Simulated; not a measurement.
# LaP (rocksalt): how the settings move a single-point run

Question: which choices in the input matter for LaP (rocksalt)?

Program: an electronic-structure code. Level of theory: reference: DFT PBE, scalar-relativistic, plane waves, PAW. These are calculated values, not measurements.

## Step 1: The structure to begin with

It takes space group Fm-3m (No. 225, cubic). The conventional cell has a = 6.025 Å, b = 6.025 Å, c = 6.025 Å, α = 90.00°, β = 90.00°, γ = 90.00°. Around La (site symmetry m-3m) lie 6 P at 3.01 Å. Around P (site symmetry m-3m) lie 6 La at 3.01 Å.

Coordinates:

```
CELL_PARAMETERS angstrom
0.00000 3.01250 3.01250
3.01250 0.00000 3.01250
3.01250 3.01250 0.00000
ATOMIC_POSITIONS crystal
La 0.50000 0.50000 0.50000
P 0.00000 0.00000 0.00000
```

## Step 2: Reference

The input, input.yaml:

```yaml
crystal:
  lattice:
    - [0.0, 3.0124996987, 3.0124996987]
    - [3.0124996987, 0.0, 3.0124996987]
    - [3.0124996987, 3.0124996987, 0.0]
  atoms:
    - { symbol: La, position: [0.5, 0.5, 0.5] }
    - { symbol: P, position: [0.0, 0.0, 0.0] }
basis:
  ecutwfc: 420
  ecutrho_ratio: 4
kpoints:
  mp_grid: { grid: [8, 8, 8] }
hamiltonian:
  xc: pbe
scf:
  occupations: { method: gaussian, width: 0.05 }
output:
  forces: true
  stress: true
  eigenvalues: true
```

The run is started by

```
> dft run input.yaml --threads 4 --pin off --max-ram 6144MiB --backend cpu --events-out ev --progress --plain --runs-dir out
```

The main lines of its log:

```text
[...]
Basis set: ecut = 420 eV, 1067 PW (Γ), exchange–correlation on 60×60×60 points (8 copies of the dense FFT grid, shifted against one another)
[...]
k-points: 29 of 512
[...]
SCF iter   1: F=—  HF=-7008.956088 eV  |F-HF|=—  |Δ(HF+E_count)|=         —  Δρ=1.05e-3  dr2=1.28e-3  ethr=1.77e-3  ⟨swp⟩=5.0  Hψ=1894  notcnv=0
preconditioner: auto → none  [insulator: Δε(μ)=0.159 eV  Ē_g=10.940 eV  σ=0.050 eV  W_gap=0.98  n_scr=14 (ndim 8)  ℏωp=18.8 eV  f_vac=0.000  D(μ)=0.03/eV (n_scr^D=0)  ε∞_Penn≈4.0]
SCF iter   2: F=—  HF=-7008.955112 eV  |F-HF|=—  |Δ(HF+E_count)|=   9.76e-4  Δρ=6.15e-4  dr2=3.77e-4  ethr=7.99e-6  ⟨swp⟩=2.5  Hψ=946  notcnv=0
[...]
SCF iter   5: F=—  HF=-7008.955044 eV  |F-HF|=—  |Δ(HF+E_count)|=   1.61e-6  Δρ=1.96e-5  dr2=1.46e-7  ethr=6.69e-9  ⟨swp⟩=2.9  Hψ=592  notcnv=0
SCF iter   6: F=-7008.955043 eV  HF=-7008.955043 eV  |F-HF|=1.15e-8  |Δ(HF+E_count)|=   3.57e-8  Δρ=1.01e-5  dr2=3.20e-8  ethr=6.25e-10  ⟨swp⟩=5.6  Hψ=1702  notcnv=0
[...]
SCF converged after 6 iterations
Free energy (F): -7008.955043 eV
[...]
E sigma→0 (E₀):  -7008.955027 eV
[...]
Fermi energy:    8.980620 eV
[...]
  P = ⅓ Tr σ = 1.0673 GPa (10.673 kbar)
[...]
```

Wall time 0.78 s (4 threads of Arm Neoverse N1, shared host); peak memory 0.34 GiB.

## Step 3: Changed: mixing.algorithm anderson, mixing.beta 0.05

Edit input.yaml of step 2 so:

```diff
@@ -17,2 +17,3 @@
   occupations: { method: gaussian, width: 0.05 }
+  mixing: { algorithm: anderson, beta: 0.05 }
 output:
@@ -20,2 +21 @@
   stress: true
-  eigenvalues: true
```

The run is started by

```
> dft run input.yaml --threads 4 --pin off --max-ram 6144MiB --backend cpu --events-out ev --progress --plain --runs-dir out
```

What it wrote, cut to the lines that bear on the results:

```text
Warning: RAYON_NUM_THREADS=4 ignored (pool sized by the plan → 4); use --threads N
[...]
Pseudopotentials: kind: paw
Pseudopotential: La, paw, valence charge 11, recommended cutoff 420 eV (normal), La.paw
Pseudopotential: P, paw, valence charge 5, recommended cutoff 420 eV (normal), P.paw
Functional definition: PBE
[...]
Crystal: 2 atoms, lattice volume = 54.678 Å³
Basis set: ecut = 420 eV, 1067 PW (Γ), exchange–correlation on 60×60×60 points (8 copies of the dense FFT grid, shifted against one another)
Bands: 12, of which v1, the nominal top of the filled ones, is band 8 counted from 1 (7 counted from 0)
Symmetry: 48 space group operations
Space group: Fm-3m (ITA 225), of the structure as read, at distance tolerance 3.8e-5 Å
k-points: 29 of 512
[...]
SCF iter   1: F=—  HF=-7008.956088 eV  |F-HF|=—  |Δ(HF+E_count)|=         —  Δρ=1.05e-3  dr2=1.28e-3  ethr=1.77e-3  ⟨swp⟩=5.0  Hψ=1894  notcnv=0
[...]
SCF iter   7: F=-7008.955043 eV  HF=-7008.955043 eV  |F-HF|=9.66e-9  |Δ(HF+E_count)|=   1.51e-6  Δρ=6.72e-6  dr2=1.87e-8  ethr=6.25e-10  ⟨swp⟩=3.6  Hψ=1565  notcnv=0
[...]
SCF converged after 7 iterations
Stability not checked: this state was not tested for a lower state beside it, because the mixer in use, unlike msr1, does not test its closes by its own steps (another_mixer; see scf.mixing.algorithm and scf.lower_state_search)
Free energy (F): -7008.955043 eV
[...]
E sigma→0 (E₀):  -7008.955027 eV
Entropy (-TS):   -0.000033 eV (-0.016 meV/atom)
Fermi energy:    8.980609 eV
[...]
--- Forces (eV/Å), atoms counted from 1 ---
  atom   1  La     0.00000000    -0.00000000     0.00000000
  atom   2  P     -0.00000000     0.00000000     0.00000000
[...]
--- Stress (GPa, compression-positive) ---
        1.067326       0.000000       0.000000
        0.000000       1.067326       0.000000
       -0.000000       0.000000       1.067326
  P = ⅓ Tr σ = 1.0673 GPa (10.673 kbar)
```

Wall time 0.9 s (4 threads of Arm Neoverse N1, shared host); peak memory 0.32 GiB.

With the changed mixing the energy agrees within 0.5 meV/atom. Cost: 7 SCF cycles against 6.

## Step 4: Variant: mp_grid.grid [12, 12, 12], chi_scale 0.0

Edit input.yaml of step 2 so:

```diff
@@ -12,3 +12,3 @@
 kpoints:
-  mp_grid: { grid: [8, 8, 8] }
+  mp_grid: { grid: [12, 12, 12] }
 hamiltonian:
@@ -17,2 +17,3 @@
   occupations: { method: gaussian, width: 0.05 }
+  initial_density: { chi_scale: 0.0 }
 output:
@@ -20,2 +21 @@
   stress: true
-  eigenvalues: true
```

The run is started by

```
> dft run input.yaml --threads 4 --pin off --max-ram 6144MiB --backend cpu --events-out ev --progress --plain --runs-dir out
```

What it wrote, cut to the lines that bear on the results:

```text
Warning: RAYON_NUM_THREADS=4 ignored (pool sized by the plan → 4); use --threads N
[...]
[... 4 set-up lines as earlier in the session ...]
[...]
Crystal: 2 atoms, lattice volume = 54.678 Å³
Basis set: ecut = 420 eV, 1067 PW (Γ), exchange–correlation on 60×60×60 points (8 copies of the dense FFT grid, shifted against one another)
Bands: 12, of which v1, the nominal top of the filled ones, is band 8 counted from 1 (7 counted from 0)
[... 2 set-up lines as earlier in the session ...]
k-points: 72 of 1728
[...]
SCF iter   1: F=—  HF=-7009.389703 eV  |F-HF|=—  |Δ(HF+E_count)|=         —  Δρ=3.74e-2  dr2=1.76e0  ethr=3.10e-3  ⟨swp⟩=5.7  Hψ=4806  notcnv=0
[...]
SCF iter   8: F=-7008.957293 eV  HF=-7008.957293 eV  |F-HF|=1.77e-10  |Δ(HF+E_count)|=   9.91e-9  Δρ=1.04e-6  dr2=4.47e-10  ethr=2.24e-10  ⟨swp⟩=2.8  Hψ=3273  notcnv=0
[...]
SCF converged after 8 iterations
Free energy (F): -7008.957293 eV
[...]
E sigma→0 (E₀):  -7008.957161 eV
Entropy (-TS):   -0.000264 eV (-0.132 meV/atom)
Fermi energy:    8.979852 eV
[...]
--- Forces (eV/Å), atoms counted from 1 ---
  atom   1  La     0.00000000    -0.00000000    -0.00000000
  atom   2  P     -0.00000000     0.00000000     0.00000000
[...]
--- Stress (GPa, compression-positive) ---
        1.023782       0.000000       0.000000
        0.000000       1.023782       0.000000
        0.000000       0.000000       1.023782
  P = ⅓ Tr σ = 1.0238 GPa (10.238 kbar)
```

It took 1.8 s on 4 threads of Arm Neoverse N1, shared host; peak memory 0.35 GiB.

Changing the k-point mesh and start moves the energy by -1.1 meV/atom. Sampling errors of the energy have no fixed sign. Of the settings changed, the mesh is the one that moves energies this far.

## Step 5: Changed: basis.precision f64, eigensolver.kind davidson

Edit input.yaml of step 2 so:

```diff
@@ -11,2 +11,3 @@
   ecutrho_ratio: 4
+  precision: f64
 kpoints:
@@ -17,2 +18,3 @@
   occupations: { method: gaussian, width: 0.05 }
+  eigensolver: { kind: davidson }
 output:
@@ -20,2 +22 @@
   stress: true
-  eigenvalues: true
```

The run is started by

```
> dft run input.yaml --threads 4 --pin off --max-ram 6144MiB --backend cpu --events-out ev --progress --plain --runs-dir out
```

What it wrote, cut to the lines that bear on the results:

```text
Warning: RAYON_NUM_THREADS=4 ignored (pool sized by the plan → 4); use --threads N
[...]
[... 4 set-up lines as earlier in the session ...]
[...]
Crystal: 2 atoms, lattice volume = 54.678 Å³
Basis set: ecut = 420 eV, 1067 PW (Γ), exchange–correlation on 60×60×60 points (8 copies of the dense FFT grid, shifted against one another)
Bands: 12, of which v1, the nominal top of the filled ones, is band 8 counted from 1 (7 counted from 0)
[... 2 set-up lines as earlier in the session ...]
k-points: 29 of 512
[...]
SCF iter   1: F=—  HF=-7008.953803 eV  |F-HF|=—  |Δ(HF+E_count)|=         —  Δρ=1.08e-3  dr2=1.28e-3  ethr=1.77e-3  ⟨swp⟩=5.8  Hψ=1759  notcnv=0
[...]
SCF iter   6: F=-7008.955043 eV  HF=-7008.955043 eV  |F-HF|=1.45e-8  |Δ(HF+E_count)|=   6.44e-7  Δρ=5.29e-6  dr2=2.17e-8  ethr=1.71e-8  ⟨swp⟩=4.3  Hψ=760  notcnv=0
[...]
SCF converged after 6 iterations
Free energy (F): -7008.955043 eV
[...]
E sigma→0 (E₀):  -7008.955027 eV
Entropy (-TS):   -0.000033 eV (-0.016 meV/atom)
Fermi energy:    8.980612 eV
[...]
--- Forces (eV/Å), atoms counted from 1 ---
  atom   1  La     0.00000000    -0.00000000     0.00000000
  atom   2  P     -0.00000000     0.00000000     0.00000000
[...]
--- Stress (GPa, compression-positive) ---
        1.067157      -0.000000       0.000000
       -0.000000       1.067157       0.000000
       -0.000000       0.000000       1.067157
  P = ⅓ Tr σ = 1.0672 GPa (10.672 kbar)
```

It took 0.95 s on 4 threads of Arm Neoverse N1, shared host; peak memory 0.32 GiB.

Energy and cycle count are those of the reference, so the change (arithmetic precision and solver) left the result and the number of cycles as they were.

## Step 6: Comparison

```
                                              run     ending  energy change  pressure (GPa)  gap (eV)  force (eV/Å)  cycles    time
                                        reference  converged              0             1.1      0.00          0.00       6  0.78 s
   1: mixing.algorithm anderson, mixing.beta 0.05  converged   0.0 meV/atom             1.1      0.00          0.00       7   0.9 s
      2: mp_grid.grid [12, 12, 12], chi_scale 0.0  converged  -1.1 meV/atom             1.0      0.00          0.00       8   1.8 s
3: basis.precision f64, eigensolver.kind davidson  converged   0.0 meV/atom             1.1      0.00          0.00       6  0.95 s
```

Residual by cycle in the longest SCF loop of each run; runs are numbered as in the table. The quantity is the density residual dr2, in eV.

```
cycle  reference    run 1    run 2    run 3
    1    0.00128  0.00128     1.76  0.00128
    2     3.8e-4   9.2e-4    0.407   4.3e-4
    3     7.2e-6   9.4e-5   0.0288   1.8e-5
    4     1.1e-6   1.6e-5  0.00113   2.8e-5
    5     1.5e-7   8.5e-6   1.1e-4   2.7e-6
    6     3.2e-8   1.7e-6   6.8e-7   2.2e-8
    7          -   1.9e-8   3.6e-8        -
    8          -        -  4.5e-10        -
```

What this shows: Of the converged runs whose energies compare with the reference's, «mp_grid.grid [12, 12, 12], chi_scale 0.0» moves the energy most (-1.1 meV/atom). The pressure spans 1.0 to 1.1 GPa over the reference and the converged variants.
